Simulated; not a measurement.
Computed with an electronic-structure code, DFT PBE, scalar-relativistic, plane waves, PAW. Each cell gets a short relaxation within its symmetry: 420 eV, a coarse mesh through Γ, smearing of 0.2 eV, at most 16 steps to 0.08 eV/Å and 0.8 GPa. No spin polarisation. Energies are free energies per atom, good to about 0.1 eV/atom between metallic cells, end volumes are rough, and groups of ends are read at 0.1 Å.

Two trial cells of Ta2Nb3B, not yet relaxed:

Cell 1.

```xyz
6
Lattice="3.0500 0.0000 0.0000 -1.5250 2.6414 0.0000 0.0000 0.0000 11.9000" Properties=species:S:1:pos:R:3 pbc="T T T"
Ta    1.5250    0.8805    3.7247
Ta    1.5250    0.8805    8.1753
Nb    0.0000    0.0000   10.4006
Nb    0.0000    0.0000    1.4994
Nb    0.0000    1.7609    5.9500
B     0.0000    1.7609    0.0000
```

Cell 2.

```xyz
6
Lattice="-1.6250 1.6250 9.1000 1.6250 -1.6250 9.1000 1.6250 1.6250 -9.1000" Properties=species:S:1:pos:R:3 pbc="T T T"
Ta    0.0000    0.0000   14.4690
Ta    0.0000    0.0000    3.7310
Nb    0.0000    0.0000   11.1930
Nb    0.0000    0.0000    7.0070
Nb    0.0000    0.0000    0.0000
B     0.0000    0.0000    9.1000
```

**Question.** Compare their energies before and after the relaxation.

**Answer.** As given, cell 2 is lower by 0.28 eV/atom. Relaxed, cell 2 is lower by 0.27 eV/atom, so the order holds. Cell 1 goes from P-6m2 at 16.0 Å³/atom to P-6m2 at 16.9 Å³/atom and gains 0.04 eV/atom. Cell 2 goes from I4/mmm at 16.0 Å³/atom to I4/mmm at 16.7 Å³/atom and gains 0.04 eV/atom. The closest pair in cell 2 goes from Nb–B at 2.09 Å to Nb–B at 2.21 Å. At the end: counting Nb or Ta atoms around B (for each partner element, those within 1.25 times its shortest distance or 1.15 times the sum of covalent radii, where it is the nearest in units of that sum or under 1.3), cell 1 and cell 2 both have B 6.

These runs have no spin–orbit coupling, which can matter for Ta.

Of two of the runs behind this (PBE cell relaxation; inputs of 6 atoms), the shorter took 15 s of wall time and the longer 25 s, on one thread of Intel Xeon 6975P-C (Granite Rapids). Launch command: `dft run input.yaml --threads 1 --pin off --max-ram 2560MiB --backend cpu --events-out ev --progress --plain --runs-dir out`. The hosts were shared with other jobs. The program was a development build.
